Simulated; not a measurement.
**What a trial cell of VPt3 relaxes into**

All numbers below come from DFT PBE, scalar-relativistic, plane waves, PAW.

The start puts VPt3 on the A15 structure type (Pm-3n, No. 223), with V in place of Si, Pt in place of Cr, at a guessed volume.

The final relaxation ran on this input, with the default PAW datasets:

```yaml
crystal:
  lattice:
    - [4.9759955354, 0.0, 0.0]
    - [0.0, 4.9759955354, 0.0]
    - [0.0, 0.0, 4.9759955354]
  atoms:
    - { symbol: V, position: [0.0, 0.0, 0.0] }
    - { symbol: V, position: [0.5, 0.5, 0.5] }
    - { symbol: Pt, position: [0.0, 0.5, 0.25] }
    - { symbol: Pt, position: [0.0, 0.5, 0.75] }
    - { symbol: Pt, position: [0.25, 0.0, 0.5] }
    - { symbol: Pt, position: [0.75, 0.0, 0.5] }
    - { symbol: Pt, position: [0.5, 0.75, 0.0] }
    - { symbol: Pt, position: [0.5, 0.25, 0.0] }
basis:
  ecutwfc: 420
kpoints:
  mp_grid: { grid: [8, 8, 8] }
hamiltonian:
  xc: pbe
scf:
  occupations: { method: gaussian, width: 0.1 }
output:
  forces: true
  stress: true
  eigenvalues: true
relax:
  adjacent_minimum: "off"
  f_tol: 0.01
  max_steps: 80
  cell: { stress_tol: 0.05 }
```

Launched as:

```bash
dft run input.yaml --threads 1 --pin off --max-ram 2560MiB --backend cpu --events-out ev --progress --plain --runs-dir out
```

It took 110 s on 1 thread of Arm Neoverse V1, on a shared host, peak memory 0.56 GiB.

End of the output:

```
SCF converged after 8 iterations
Free energy (F): -80964.934679 eV
Harris-Foulkes:  -80964.934679 eV  (|F-HF|=1.46e-11)
Internal energy: -80964.899302 eV  (E = F + TS)
E sigma→0 (E₀):  -80964.916990 eV
Entropy (-TS):   -0.035377 eV (-4.422 meV/atom)
Fermi energy:    20.523423 eV
--- Per-component energies (eV) ---
  E_band       = -1270.398638
  E_kinetic    = 4497.043607
  E_local      = -11290.616728  (includes V_loc(G=0)·N_el)
  E_nonlocal   = 1103.912319
  E_hartree    = 4346.711445
  E_xc         = -1832.486116
  E_vxc        = -2148.766818  (∫ρ·V_xc dr)
  E_paw        = -58947.959926  (= ΣΔE_a)
  E_vpaw       = -2125.395668  (= ΣTr[D̂ρ^β])
  E_aug_tail   = 0.001762  (compensation charges beyond the density's cutoff)
  E_ewald      = -18841.505664
  E_smearing   = -0.035377  (= −TS)
  E_closure    =  0.000000  (closes the sum)
  Σ components = -80964.934679   (vs F -80964.934679, Δ=0.00e0)
--- Forces (eV/Å), atoms counted from 1 ---
  atom   1  V      0.00000000     0.00000000     0.00000000
  atom   2  V      0.00000000     0.00000000     0.00000000
  atom   3  Pt     0.00000000     0.00000000     0.00000000
  atom   4  Pt     0.00000000     0.00000000     0.00000000
  atom   5  Pt     0.00000000     0.00000000     0.00000000
  atom   6  Pt     0.00000000     0.00000000     0.00000000
  atom   7  Pt     0.00000000     0.00000000     0.00000000
  atom   8  Pt     0.00000000     0.00000000     0.00000000
  max |Σ_I F_I| component: 1.79e-17 eV/Å
--- Stress (GPa, compression-positive) ---
       -0.023433       0.000000       0.000000
        0.000000      -0.023433       0.000000
        0.000000       0.000000      -0.023433
  P = ⅓ Tr σ = -0.0234 GPa (-0.234 kbar)
--- Relaxed structure (3 steps of the walk, 2 accepted, 1 SCFs on fresh bases) ---
  F+E_penalty+E_count = -80964.93467886 eV   max|allowed force component| = 9.953e-17 eV/Å   (the final SCF, on the basis selected at the relaxed cell)
  cell:  # Å, volume = 123.9021 Å³
    - [4.985318, 0.000000, 0.000000]
    - [0.0, 4.985318, 0.000000]
    - [0.000000, 0.000000, 4.985318]
  atoms:
    - { symbol: V, position: [0.000000, 0.000000, 0.000000] }
    - { symbol: V, position: [0.5, 0.5, 0.5] }
    - { symbol: Pt, position: [0.000000, 0.5, 0.25] }
    - { symbol: Pt, position: [0.000000, 0.5, 0.75] }
    - { symbol: Pt, position: [0.25, 0.000000, 0.5] }
    - { symbol: Pt, position: [0.75, 0.000000, 0.5] }
    - { symbol: Pt, position: [0.5, 0.75, 0.000000] }
    - { symbol: Pt, position: [0.5, 0.25, 0.000000] }
```

Total energies depend on the potentials used, so only differences within one code and one set of settings carry meaning.

The result has space group Pm-3n (No. 223). V has 12 Pt at 2.79 Å; Pt is coordinated by 2 Pt at 2.49 Å, 4 V at 2.79 Å and 8 Pt at 3.05 Å.

Against the elements it lies at -0.25 eV/atom. The zero of energy is the elements' standard structures at the same level; no fitted shifts are applied.

For metals, differences of a few meV/atom aren't resolved. Spin–orbit coupling is left out.

Symmetry constrained the relaxation, so the result can be a saddle point.